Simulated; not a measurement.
# MgV (P1): convergence with k mesh

Aim: find how far k mesh must go before the results for MgV settle, at r2SCAN. This setting moves, with any that are tied to it; all else stays.

All numbers are computed with an electronic-structure code; they aren't measurements. Logs are shortened: lines on timing, memory, paths and dates and some standing lists are left out, and cuts for length are marked.

## Step 1: The cell of the first run

The typed cell holds 2 atoms: a = 2.819 Å, b = 2.819 Å, c = 4.552 Å, α = 90.00°, β = 90.00°, γ = 120.00°.

The cell was built by a generator and needn't be a form met in nature.

The cell isn't the ideal one: atoms moved at random, drawn with an rms of 0.05 Å.

## Step 2: With k mesh 3 × 3 × 2

Contents of input.yaml:

```yaml
crystal:
  lattice:
    - [2.81924184, 0.0, 0.0]
    - [-1.40962092, 2.44153506, 0.0]
    - [0.0, 0.0, 4.55167177]
  atoms:
    - { symbol: Mg, position: [0.025417, 0.002457, 0.011423] }
    - { symbol: V, position: [0.000438, -0.021468, 0.461273], spin: 2.0 }
hamiltonian:
  xc: r2scan
  pseudopotentials: { kind: paw, level: accurate }
magnetization:
  spin_polarized: true
kpoints:
  mp_grid: { grid: [3, 3, 2] }
scf:
  occupations: { method: methfessel_paxton, width: 0.1 }
output:
  forces: true
  stress: true
  eigenvalues: true
```

Potentials or basis: built-in PAW earlier set.

Command:

```
dft run input.yaml --threads 2 --pin off --max-ram 5632MiB --backend cpu --events-out ev --progress --plain --runs-dir out
```

Log:

```text
Warning: RAYON_NUM_THREADS=2 ignored (pool sized by the plan → 2); use --threads N
Engine: dft, aarch64-unknown-linux-gnu
Pseudopotentials: kind: paw, level: accurate
Pseudopotential: Mg, paw, valence charge 10, recommended cutoff 760 eV (high), Mg.paw
Pseudopotential: V, paw, valence charge 13, recommended cutoff 930 eV (high), V.paw
Functional definition: r2SCAN
  parameter k0 = 0.174
  parameter k1 = 0.065
  parameter a1 = 4.9479
  exchange = r2scan_x(k0 = k0, k1 = k1, a1 = a1)
  correlation = r2scan_c
Crystal: 2 atoms, lattice volume = 31.330 Å³
Basis set: ecut = 930 eV, 1985 PW (Γ), exchange–correlation on 120×120×192 points (64 copies of the dense FFT grid, shifted against one another)
Bands: 17, of which v1, the nominal top of the filled ones, is band 12 counted from 1 (11 counted from 0)
Symmetry: 1 space group operations
Space group: P1 (ITA 1), of the structure as read, at distance tolerance 3.2e-5 Å
Magnetic group: BNS 1.1 (UNI 1), of the structure as read, at distance tolerance 3.2e-5 Å
k-points: 10 of 18 (time reversal used)
Non-local potential: Mg, projectors of the file, l = 0: 2, l = 1: 3, l = 2: 1, l = 3: 1
Non-local potential: V, projectors of the file, l = 0: 2, l = 1: 2, l = 2: 2, l = 3: 1
PAW form: soft (Blöchl's): semilocal exchange-correlation on the pseudo side does not see the compensation charge
PAW frozen core: Mg, regenerated for the run's functional (the file was generated under x = pbe(κ = 0.804, μ = 0.2195149727645171), c = pbe(β = 0.06672455060314922))
PAW frozen core: V, regenerated for the run's functional (the file was generated under x = pbe(κ = 0.804, μ = 0.2195149727645171), c = pbe(β = 0.06672455060314922))
PAW one-centre angular grid: Mg, 302 points (default); XC on 160 Gauss nodes
PAW one-centre angular grid: V, 590 points (default); XC on 160 Gauss nodes
Initial density: superposition of atomic densities (chi_scale 0.1, normalization cell)
Starting moments: Σ|m| = 2 μB on 1 of 2 sites
Initial wavefunctions: pseudopotential atomic-orbital guess
Functional: x = r2scan, c = r2scan; τ floored in thin density (d = 2e-4 eV/Å³)
SCF iter   1: F=—  HF=-4840.530478 eV  |F-HF|=—  |Δ(HF+E_count)|=         —  Δρ=4.45e-2 (↑4.45e-2 ↓2.58e-2)  dr2=1.56e0  dr2_τ=6.31e-2  dr2_m=2.01e-1  M=1.712 μB ∫|m|=1.842 μB  β_m=1.00  ethr=3.10e-3  ⟨swp⟩=5.5  Hψ=1500  notcnv=0
Mixer restart at iter 1: flushing history
preconditioner: auto → none  [insulator: Δε(μ)=0.110 eV  Ē_g=6.240 eV  σ=0.100 eV  W_gap=0.56  n_scr=8 (ndim 8)  ℏωp=17.6 eV  f_vac=0.000  D(μ)=3.25/eV (n_scr^D=36)  ε∞_Penn≈8.9]
SCF iter   2: F=—  HF=-4840.538961 eV  |F-HF|=—  |Δ(HF+E_count)|=   8.48e-3  Δρ=2.42e-2 (↑2.42e-2 ↓1.21e-2)  dr2=2.23e-1  dr2_τ=1.36e-2  dr2_m=2.56e-2  M=1.667 μB ∫|m|=1.836 μB  β_m=1.00  ethr=3.10e-3  ⟨swp⟩=2.7  Hψ=748  notcnv=0  defer=11  κ⁻¹=1.0e0(r=1)
SCF iter   3: F=—  HF=-4840.593348 eV  |F-HF|=—  |Δ(HF+E_count)|=         —  Δρ=9.94e-3 (↑9.94e-3 ↓7.81e-3)  dr2=5.04e-2  dr2_τ=4.39e-3  dr2_m=1.20e-3  M=1.666 μB ∫|m|=1.821 μB  β_m=1.00  ethr=9.71e-4  ⟨swp⟩=2.5  Hψ=586  notcnv=0  defer=11
Mixer restart at iter 3: flushing history
SCF iter   4: F=—  HF=-4840.586516 eV  |F-HF|=—  |Δ(HF+E_count)|=   6.83e-3  Δρ=6.27e-3 (↑6.27e-3 ↓5.66e-3)  dr2=1.96e-2  dr2_τ=8.00e-4  dr2_m=8.74e-5  M=1.667 μB ∫|m|=1.818 μB  β_m=1.00  ethr=2.19e-4  ⟨swp⟩=2.0  Hψ=468  notcnv=0  defer=14  κ⁻¹=1.0e0(r=1)
SCF iter   5: F=—  HF=-4840.585489 eV  |F-HF|=—  |Δ(HF+E_count)|=   1.03e-3  Δρ=2.55e-3 (↑2.40e-3 ↓2.55e-3)  dr2=2.56e-3  dr2_τ=1.64e-4  dr2_m=4.44e-5  M=1.667 μB ∫|m|=1.819 μB  β_m=1.00  ethr=8.50e-5  ⟨swp⟩=2.0  Hψ=486  notcnv=0  defer=17  κ⁻¹=3.9e-2(r=2)
SCF iter   6: F=—  HF=-4840.586956 eV  |F-HF|=—  |Δ(HF+E_count)|=   1.47e-3  Δρ=8.40e-4 (↑7.77e-4 ↓8.40e-4)  dr2=2.68e-4  dr2_τ=1.98e-5  dr2_m=1.66e-6  M=1.667 μB ∫|m|=1.823 μB  β_m=1.00  ethr=1.11e-5  ⟨swp⟩=2.5  Hψ=494  notcnv=0  defer=17  κ⁻¹=1.4e-2(r=3)
SCF iter   7: F=—  HF=-4840.587235 eV  |F-HF|=—  |Δ(HF+E_count)|=   2.79e-4  Δρ=2.50e-4 (↑2.50e-4 ↓2.22e-4)  dr2=1.19e-5  dr2_τ=2.10e-6  dr2_m=2.32e-6  M=1.667 μB ∫|m|=1.824 μB  β_m=1.00  ethr=1.16e-6  ⟨swp⟩=2.0  Hψ=512  notcnv=0  defer=17  κ⁻¹=1.0e-3(r=4)
SCF iter   8: F=—  HF=-4840.583484 eV  |F-HF|=—  |Δ(HF+E_count)|=         —  Δρ=3.34e-4 (↑1.18e-4 ↓3.34e-4)  dr2=5.28e-5  dr2_τ=2.30e-6  dr2_m=8.57e-6  M=1.667 μB ∫|m|=1.823 μB  β_m=1.20  ethr=5.18e-8  ⟨swp⟩=2.0  Hψ=409  notcnv=0  defer=17
Mixer restart at iter 8: flushing history
iteration 8: the input's own smearing fills from here on; a Gaussian of 0.1 eV has filled iterations ahead of it
SCF iter   9: F=—  HF=-4840.583529 eV  |F-HF|=—  |Δ(HF+E_count)|=   4.56e-5  S|Δr|=    0.00e0  Δρ=1.61e-4 (↑9.43e-5 ↓1.61e-4)  dr2=1.47e-5  dr2_τ=5.79e-7  dr2_m=8.46e-7  M=1.667 μB ∫|m|=1.822 μB  β_m=1.20  ethr=5.18e-8  ⟨swp⟩=2.2  Hψ=504  notcnv=0  defer=17  κ⁻¹=1.0e0(r=1)
SCF iter  10: F=—  HF=-4840.583541 eV  |F-HF|=—  |Δ(HF+E_count)|=   1.14e-5  S|Δr|=    0.00e0  Δρ=9.44e-5 (↑6.28e-5 ↓9.44e-5)  dr2=3.45e-6  dr2_τ=1.61e-7  dr2_m=2.02e-7  M=1.667 μB ∫|m|=1.822 μB  β_m=1.20  ethr=5.18e-8  ⟨swp⟩=2.0  Hψ=425  notcnv=0  defer=17  κ⁻¹=5.4e-2(r=2)
SCF iter  11: F=—  HF=-4840.583546 eV  |F-HF|=—  |Δ(HF+E_count)|=   5.52e-6  S|Δr|=    0.00e0  Δρ=1.08e-4 (↑4.39e-5 ↓1.08e-4)  dr2=2.61e-6  dr2_τ=1.32e-7  dr2_m=3.93e-7  M=1.667 μB ∫|m|=1.822 μB  β_m=1.20  ethr=1.50e-8  ⟨swp⟩=2.0  Hψ=423  notcnv=0  defer=17  κ⁻¹=1.7e-2(r=3)
SCF iter  12: F=—  HF=-4840.583549 eV  |F-HF|=—  |Δ(HF+E_count)|=   2.41e-6  S|Δr|=    0.00e0  Δρ=1.23e-4 (↑4.36e-5 ↓1.23e-4)  dr2=3.26e-6  dr2_τ=1.53e-7  dr2_m=5.33e-7  M=1.667 μB ∫|m|=1.822 μB  β_m=1.20  ethr=1.13e-8  ⟨swp⟩=1.8  Hψ=354  notcnv=0  defer=17  κ⁻¹=1.7e-3(r=4)
SCF iter  13: F=—  HF=-4840.583544 eV  |F-HF|=—  |Δ(HF+E_count)|=   4.47e-6  S|Δr|=    0.00e0  Δρ=8.44e-5 (↑3.31e-5 ↓8.44e-5)  dr2=1.20e-6  dr2_τ=8.38e-8  dr2_m=2.27e-7  M=1.667 μB ∫|m|=1.822 μB  β_m=1.20  ethr=1.13e-8  ⟨swp⟩=2.0  Hψ=444  notcnv=0  defer=17  κ⁻¹=4.7e-4(r=5)
SCF iter  14: F=—  HF=-4840.583546 eV  |F-HF|=—  |Δ(HF+E_count)|=   1.62e-6  S|Δr|=    0.00e0  Δρ=9.33e-5 (↑3.33e-5 ↓9.33e-5)  dr2=1.36e-6  dr2_τ=8.57e-8  dr2_m=2.86e-7  M=1.667 μB ∫|m|=1.822 μB  β_m=1.20  ethr=5.21e-9  ⟨swp⟩=2.0  Hψ=398  notcnv=0  defer=17  κ⁻¹=4.4e-4(r=6)
SCF iter  15: F=—  HF=-4840.583543 eV  |F-HF|=—  |Δ(HF+E_count)|=   2.94e-6  S|Δr|=    0.00e0  Δρ=7.16e-5 (↑3.00e-5 ↓7.16e-5)  dr2=8.81e-7  dr2_τ=5.64e-8  dr2_m=1.58e-7  M=1.667 μB ∫|m|=1.822 μB  β_m=1.20  ethr=5.21e-9  ⟨swp⟩=2.0  Hψ=477  notcnv=0  defer=17  κ⁻¹=1.8e-4(r=7)
SCF iter  16: F=-4840.583540 eV  HF=-4840.583540 eV  |F-HF|=8.08e-8  |Δ(HF+E_count)|=   3.25e-6  S|Δr|=    0.00e0  Δρ=1.55e-5 (↑1.28e-5 ↓1.55e-5)  dr2=6.96e-8  dr2_τ=4.83e-9  dr2_m=3.45e-9  M=1.667 μB ∫|m|=1.822 μB  ethr=4.35e-10  ⟨swp⟩=8.1  Hψ=1702  notcnv=0
SCF 1 converged in 16 iterations: F = -4840.583540 eV  dr2 = 6.96e-8
this state was not tested for a lower state beside it, because cold or Methfessel-Paxton smearing, or corrected tetrahedra, fill the levels in a way that the test cannot read (fill_not_monotonic; see scf.lower_state_search)
SCF converged after 16 iterations
Magnetization: 1.6667 μB (12.3333 up, 10.6667 down)
Absolute magnetization: 1.8231 μB (∫|ρ↑−ρ↓|, with the PAW one-centre terms)
Spin contamination: 0.0279 ħ² per cell (⟨S²⟩ above its minimum at these occupations)
Per-site moments (μB) at R_I (Å): [(0.025401196703911087, 0.8451016525317836), (1.1201459948619004, 0.8451016525317836)]
Free energy (F): -4840.583540 eV
Harris-Foulkes:  -4840.583540 eV  (|F-HF|=8.08e-8)
Internal energy: -4840.582972 eV  (E = F + TS)
E sigma→0 (E₀):  -4840.583398 eV
Entropy (-TS):   -0.000568 eV (-0.284 meV/atom)
Fermi energy:    11.802601 eV
--- Per-component energies (eV) ---
  E_band       = -540.636234
  E_kinetic    = 814.235839
  E_local      = -3167.985696  (includes V_loc(G=0)·N_el)
  E_nonlocal   = 210.842427
  E_hartree    = 1035.669846
  E_xc         = -248.423050
  E_vxc        = -360.224136  (∫ρ·V_xc dr)
  E_paw        = -1329.712957  (= ΣΔE_a)
  E_vpaw       = -134.060625  (= ΣTr[D̂ρ^β])
  E_aug_tail   = -0.000005  (compensation charges beyond the density's cutoff)
  E_vtau       = 25.215433  (kinetic-family band-sum trace: ∫τ·v_τ [+ j·A + Jᵃ·Aᵃ] dr)
  E_ewald      = -2154.917735
  E_core_change = -0.291641  (= ΣΔE_core)
  E_smearing   = -0.000568  (= −TS)
  E_closure    = -0.000000  (closes the sum)
  Σ components = -4840.583540   (vs F -4840.583540, Δ=0.00e0)
--- Forces (eV/Å), atoms counted from 1 ---
  atom   1  Mg     0.13445088     0.21401571    -4.80133096
  atom   2  V     -0.13440083    -0.21419252     4.80124149
  max |Σ_I F_I| component: 1.77e-4 eV/Å
--- Stress (GPa, compression-positive) ---
      -10.460473       0.059176      -0.816665
        0.059176     -10.403333      -1.299978
       -0.816717      -1.300054      71.793151
  P = ⅓ Tr σ = 16.9764 GPa (169.764 kbar)
--- Band table (eV; the first three rows and the last of 20) ---
  k-point 0 ↑: bands = ["-67.5058", "-55.6926", "-32.8582", "-32.5145", "-32.5143", "-28.6211", "-28.0717", "-28.0714", "3.5227", "8.0955", "10.6937", "11.4174", "11.4189", "13.0157", "13.0171", "14.2864", "27.4584"]
  k-point 1 ↑: bands = ["-67.5056", "-55.6941", "-32.8095", "-32.5141", "-32.5139", "-28.6862", "-28.0724", "-28.0722", "5.2249", "5.8953", "9.0535", "11.4296", "11.4310", "13.0274", "13.0302", "20.4129", "23.5089"]
  k-point 2 ↑: bands = ["-67.4978", "-55.6420", "-32.8448", "-32.5848", "-32.5310", "-28.5780", "-28.3996", "-28.1479", "6.3481", "9.2519", "9.7433", "10.5252", "12.6026", "13.0837", "15.5301", "15.7868", "17.2664"]
  k-point 9 ↓: bands = ["-67.4787", "-53.9763", "-32.7207", "-32.5755", "-32.5186", "-26.8875", "-26.7407", "-26.4960", "7.2707", "9.4745", "11.9146", "12.7984", "13.2618", "13.2916", "14.9491", "17.2634", "21.5686"]
```

Wall time 15 s (2 threads of Arm Neoverse V1, shared host); peak memory 0.49 GiB.

What came out:

| Quantity | Value |
| --- | --- |
| Free energy | -4840.5835 eV |
| Pressure | 17.0 GPa |
| Largest force | 4.808 eV/Å |
| Band gap on the k mesh | none (metal or under the smearing width) |
| Net moment | 1.67 μB per cell |
| Absolute moment | 1.82 μB per cell |
| Site moments | Mg +0.03; V +1.12 μB |

## Step 3: With k mesh 4 × 4 × 2

input.yaml, as its differences from that of step 2:

```diff
@@ -14,3 +14,3 @@
 kpoints:
-  mp_grid: { grid: [3, 3, 2] }
+  mp_grid: { grid: [4, 4, 2] }
 scf:
```

Potentials or basis: built-in PAW earlier set.

Command:

```
dft run input.yaml --threads 2 --pin off --max-ram 5632MiB --backend cpu --events-out ev --progress --plain --runs-dir out
```

Run time: 18 s. Hardware: 2 threads of Arm Neoverse V1, shared host; peak memory 0.52 GiB.

What came out:

```yaml
Free_energy: -4840.5509 eV
Pressure: 17.3 GPa
Largest_force: 4.607 eV/Å
Band_gap_on_the_k_mesh: none (metal or under the smearing width)
Net_moment: 1.61 μB per cell
Absolute_moment: 1.77 μB per cell
Site_moments: Mg +0.02; V +1.19 μB
```

## Step 4: With k mesh 5 × 5 × 3

input.yaml, as its differences from that of step 3:

```diff
@@ -14,3 +14,3 @@
 kpoints:
-  mp_grid: { grid: [4, 4, 2] }
+  mp_grid: { grid: [5, 5, 3] }
 scf:
```

Command:

```
dft run input.yaml --threads 2 --pin off --max-ram 5632MiB --backend cpu --events-out ev --progress --plain --runs-dir out
```

Wall time 77 s (2 threads of Arm Neoverse V1, shared host); peak memory 0.69 GiB.

What came out:

| Quantity | Value |
| --- | --- |
| Free energy | -4840.4997 eV |
| Pressure | 17.3 GPa |
| Largest force | 4.728 eV/Å |
| Band gap on the k mesh | none (metal or under the smearing width) |
| Net moment | 1.56 μB per cell |
| Absolute moment | 1.69 μB per cell |
| Site moments | Mg +0.02; V +1.06 μB |

## Step 5: With k mesh 6 × 6 × 4

input.yaml, as its differences from that of step 4:

```diff
@@ -14,3 +14,3 @@
 kpoints:
-  mp_grid: { grid: [5, 5, 3] }
+  mp_grid: { grid: [6, 6, 4] }
 scf:
```

Command:

```
dft run input.yaml --threads 2 --pin off --max-ram 5632MiB --backend cpu --events-out ev --progress --plain --runs-dir out
```

Run time: 38 s. Hardware: 2 threads of Arm Neoverse V1, shared host; peak memory 0.67 GiB.

What came out:

```
Free energy            : -4840.5070 eV
Pressure               : 18.2 GPa
Largest force          : 4.732 eV/Å
Band gap on the k mesh : none (metal or under the smearing width)
Net moment             : 1.79 μB per cell
Absolute moment        : 1.93 μB per cell
Site moments           : Mg +0.03; V +1.25 μB
```

## Step 6: With k mesh 8 × 8 × 4

input.yaml, as its differences from that of step 5:

```diff
@@ -14,3 +14,3 @@
 kpoints:
-  mp_grid: { grid: [6, 6, 4] }
+  mp_grid: { grid: [8, 8, 4] }
 scf:
```

Potentials or basis: built-in PAW earlier set.

Command:

```
dft run input.yaml --threads 2 --pin off --max-ram 5632MiB --backend cpu --events-out ev --progress --plain --runs-dir out
```

Run time: 4.8 min. Hardware: 2 threads of Arm Neoverse V1, shared host; peak memory 1.3 GiB.

It converged, with:

| Quantity | Value |
| --- | --- |
| Free energy | -4840.5055 eV |
| Pressure | 17.1 GPa |
| Largest force | 4.816 eV/Å |
| Band gap on the k mesh | none (metal or under the smearing width) |
| Net moment | 1.47 μB per cell |
| Absolute moment | 1.58 μB per cell |
| Site moments | Mg +0.03; V +1.02 μB |

## Step 7: With k mesh 10 × 10 × 5

input.yaml, as its differences from that of step 6:

```diff
@@ -14,3 +14,3 @@
 kpoints:
-  mp_grid: { grid: [8, 8, 4] }
+  mp_grid: { grid: [10, 10, 5] }
 scf:
```

Command:

```
dft run input.yaml --threads 2 --pin off --max-ram 5632MiB --backend cpu --events-out ev --progress --plain --runs-dir out
```

It took 2 min on 2 threads of Arm Neoverse V1, shared host; peak memory 1.1 GiB.

Results (log left out):

```
Free energy            : -4840.5063 eV
Pressure               : 17.9 GPa
Largest force          : 4.774 eV/Å
Band gap on the k mesh : none (metal or under the smearing width)
Net moment             : 1.67 μB per cell
Absolute moment        : 1.81 μB per cell
Site moments           : Mg +0.03; V +1.17 μB
```

## Step 8: With k mesh 12 × 12 × 7

input.yaml, as its differences from that of step 7:

```diff
@@ -14,3 +14,3 @@
 kpoints:
-  mp_grid: { grid: [10, 10, 5] }
+  mp_grid: { grid: [12, 12, 7] }
 scf:
```

Command:

```
dft run input.yaml --threads 2 --pin off --max-ram 5632MiB --backend cpu --events-out ev --progress --plain --runs-dir out
```

Run time: 4 min. Hardware: 2 threads of Arm Neoverse V1, shared host; peak memory 1.8 GiB.

Results (log left out):

* Free energy: -4840.5032 eV
* Pressure: 17.7 GPa
* Largest force: 4.781 eV/Å
* Band gap on the k mesh: none (metal or under the smearing width)
* Net moment: 1.60 μB per cell
* Absolute moment: 1.73 μB per cell
* Site moments: Mg +0.02; V +1.11 μB

## Step 9: With k mesh 15 × 15 × 8

input.yaml, as its differences from that of step 8:

```diff
@@ -14,3 +14,3 @@
 kpoints:
-  mp_grid: { grid: [12, 12, 7] }
+  mp_grid: { grid: [15, 15, 8] }
 scf:
```

Potentials or basis: built-in PAW earlier set.

Command:

```
dft run input.yaml --threads 2 --pin off --max-ram 5632MiB --backend cpu --events-out ev --progress --plain --runs-dir out
```

It took 8.2 min on 2 threads of Arm Neoverse V1, shared host; peak memory 2.9 GiB.

Results (log left out):

| Quantity | Value |
| --- | --- |
| Free energy | -4840.5039 eV |
| Pressure | 17.9 GPa |
| Largest force | 4.773 eV/Å |
| Band gap on the k mesh | none (metal or under the smearing width) |
| Net moment | 1.66 μB per cell |
| Absolute moment | 1.80 μB per cell |
| Site moments | Mg +0.03; V +1.16 μB |

## Step 10: With k mesh 18 × 18 × 10

input.yaml, as its differences from that of step 9:

```diff
@@ -14,3 +14,3 @@
 kpoints:
-  mp_grid: { grid: [15, 15, 8] }
+  mp_grid: { grid: [18, 18, 10] }
 scf:
```

Command:

```
dft run input.yaml --threads 2 --pin off --max-ram 5632MiB --backend cpu --events-out ev --progress --plain --runs-dir out
```

Wall time 2.8 min (2 threads of Arm Neoverse V1, shared host).

The calculation hadn't finished when its time ran out.

## Step 11: Result

```
      k mesh  energy less the tightest run, at zero smearing (meV/atom)  pressure (GPa)  largest force (eV/Å)  absolute moment (μB)  SCF cycles  CPU time (s)  peak memory (GiB)
   3 × 3 × 2                                                     -39.76           16.98                 4.808                  1.82          16            29               0.49
   4 × 4 × 2                                                     -23.48           17.31                 4.607                  1.77          14            34               0.52
   5 × 5 × 3                                                       2.02           17.29                 4.728                  1.69          23           150               0.69
   6 × 6 × 4                                                      -1.67           18.22                 4.732                  1.93          13            73               0.67
   8 × 8 × 4                                                      -0.94           17.05                 4.816                  1.58          33           570                1.3
 10 × 10 × 5                                                      -1.25           17.93                 4.774                  1.81          14           230                1.1
 12 × 12 × 7                                                       0.28           17.71                 4.781                  1.73          15           470                1.8
 15 × 15 × 8                                                       0.00           17.91                 4.773                  1.80          16           950                2.9
18 × 18 × 10                                      timed out after 170 s               -                     -                     -           -             -                  -
```

Against the tightest run, the energy stays within 1 meV/atom from 12 × 12 × 7 on. Not settled before the last step: the pressure (to 0.1 GPa), the largest force (to 0.005 eV/Å), the absolute moment (to 0.02 μB). Meshes of other sizes hit other points, so gaps and Fermi surfaces needn't settle smoothly. The tightest run that finished is the yardstick and may itself not be fully converged.

Caveats: the magnetic or orbital state may not be the lowest; the PAW data sets come from PBE, with cores solved anew for the run's functional, which leaves a small shift of forces and pressure.
